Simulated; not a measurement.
All numbers below come from DFT PBE, scalar-relativistic, plane waves, PAW. All cells share a 420 eV cutoff and Γ-centred k meshes spaced about 0.3 Å⁻¹ or finer (0.25 for metals, 2π included). No spin polarisation.

All energies are static (0 K, no zero-point motion).

Two relaxed structures of BaGa₂S₂:

A.

```
Ba Ga S
1.0
     4.37637   -3.80517    0.00000
     4.37637    3.80517    0.00000
    -1.73214    0.00000    4.26378
Ba Ga S
1 2 2
Cartesian
  -0.8661 0.0000 2.1319
  3.4716 0.0000 0.8397
  3.5490 0.0000 3.4241
  2.1882 -1.9026 0.0000
  2.1882 1.9026 0.0000
```

B.

```
Ba Ga S
1.0
     2.48846   -3.88998    0.00000
     2.48846    3.88998    0.00000
     0.00000    0.00000    7.43816
Ba Ga S
1 2 2
Direct
  0.00000 0.00000 0.50000
  0.29873 0.70127 0.00000
  0.70127 0.29873 0.00000
  0.50000 0.50000 0.74338
  0.50000 0.50000 0.25662
```

**Question.** Which is lower in energy, and by how much?

**Answer.** A is lower, by 11 meV/atom. A has space group C2/m (No. 12), 28.4 Å³/atom and no gap on its mesh; B has space group Cmmm (No. 65), 28.8 Å³/atom and no gap. In A, around Ba lie 4 S at 3.15 Å; Ga has 2 S at 2.44 Å and 2 Ga at 2.47–2.59 Å; S has 2 Ga at 2.44 Å and 2 Ba at 3.15 Å. In B, around Ba lie 4 S at 3.08 Å; Ga is surrounded by 2 S at 2.47 Å, 2 Ga at 2.60 Å and 1 Ga at 3.13 Å; S is surrounded by 2 Ga at 2.47 Å and 2 Ba at 3.08 Å. Both come from trial cells of a structure search, whose lowest cell (Cm, 27.4 Å³/atom) lies 98 meV/atom below the lower of the two.

The zero gap of C2/m, Cmmm may come from the functional, which often closes small gaps, or the cell may be a true semimetal. With atoms moved at random, A (by 98 meV/atom) fell into a lower structure. B had no clear such test and can be a saddle point. Some structure types and database cells were kept out of the candidates from the start, so a known form may be missing.

Wall-clock times, where recorded: PBE cell relaxation (3 runs, 5 atoms), 3.6 to 15 min each on one thread; PBE phonon run, 14 min on 3 threads. They ran on Intel Xeon at 2.5 GHz (Skylake/Cascade Lake). Launch command of the longest: `dft run input.yaml --threads 1 --pin off --max-ram 2560MiB --backend cpu --events-out ev --progress --plain --runs-dir out`. Each time covers all that its run computed. The hosts were shared with other jobs. The program was a development build.
